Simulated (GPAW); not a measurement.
A calculation with GPAW 26.7.0 of SnGe (ASE script, structure typed inline):

Contents of run.py:

```python
from ase import Atoms
from ase.dft.bandgap import bandgap
from ase.io import write
from ase.units import Bohr, GPa
from gpaw import GPAW, PW
from gpaw.elf import elf_from_dft_calculation

atoms = Atoms(['Sn', 'Ge'],
              cell=[[0.0, 2.9011, 2.9011],
                    [2.9011, 0.0, 2.9011],
                    [2.9011, 2.9011, 0.0]],
              scaled_positions=[[0.5, 0.5, 0.5],
                                [0.0, 0.0, 0.0]],
              pbc=True)

calc = GPAW(mode=PW(600),
            xc='PBE',
            kpts={'size': (8, 8, 8), 'gamma': True},
            occupations={'name': 'fermi-dirac', 'width': 0.05},
            nbands=18,
            convergence={'density': 1e-05, 'energy': 1e-05},
            maxiter=150,
            txt='gpaw.txt')
atoms.calc = calc
energy = atoms.get_potential_energy()
forces = atoms.get_forces()
stress = atoms.get_stress()
calc.write('gs.gpw')
write('result.traj', atoms)
print(f'Energy: {energy:.6f} eV')
print('Forces (eV/A):')
print(forces.round(4))
print('Stress (GPa):', (stress / GPa).round(3))
print('Fermi level:', round(calc.get_fermi_level(), 4), 'eV')
print(f'Gap: {bandgap(calc)[0]:.4f} eV, direct: {bandgap(calc, direct=True)[0]:.4f} eV')

# fields on the real-space grid
write('density.cube', atoms, data=calc.get_pseudo_density() * Bohr**3)
write('potential.cube', atoms, data=calc.get_electrostatic_potential())
write('elf.cube', atoms, data=elf_from_dft_calculation(calc).data)
```

Potentials or basis: GPAW PAW data sets (gpaw-data 1.2.1), pw.

Launch:

```console
$ OMP_NUM_THREADS=1 python run.py
```

The cell was built by a generator and needn't be a form met in nature.

Q: Write the same calculation in another form: cli, Cartesian positions.

A: As run:

File SnGe.xyz:

```xyz
2
Lattice="0.0000000000 2.9011000000 2.9011000000 2.9011000000 0.0000000000 2.9011000000 2.9011000000 2.9011000000 0.0000000000" Properties=species:S:1:pos:R:3 pbc="T T T"
Sn     2.9011000000      2.9011000000      2.9011000000
Ge     0.0000000000      0.0000000000      0.0000000000
```

Potentials or basis: GPAW PAW data sets (gpaw-data 1.2.1), pw.

Run with:

```sh
$ OMP_NUM_THREADS=1 gpaw run SnGe.xyz -p 'mode=PW(600),xc=PBE,kpts={size:(8,8,8),gamma:True},occupations={name:fermi-dirac,width:0.05},nbands=18,convergence={density:1e-05,energy:1e-05},maxiter=150,txt=gpaw.txt' --properties efs -w gs.gpw
```

Both were run:

|  | ASE script, structure typed inline | cli, Cartesian positions |
| --- | --- | --- |
| Pressure | -0.3 GPa | -0.3 GPa |
| Band gap on the k mesh | none (metal or under the smearing width) | none (metal or under the smearing width) |

Keys that steer only the numerical path or the files written may differ.

Time and hardware: two timed runs behind this (PBE single point; inputs of 2 atoms) needed 14 s of wall time each, on one thread of Arm Neoverse V2. The hosts were shared with other jobs, which can slow a run.
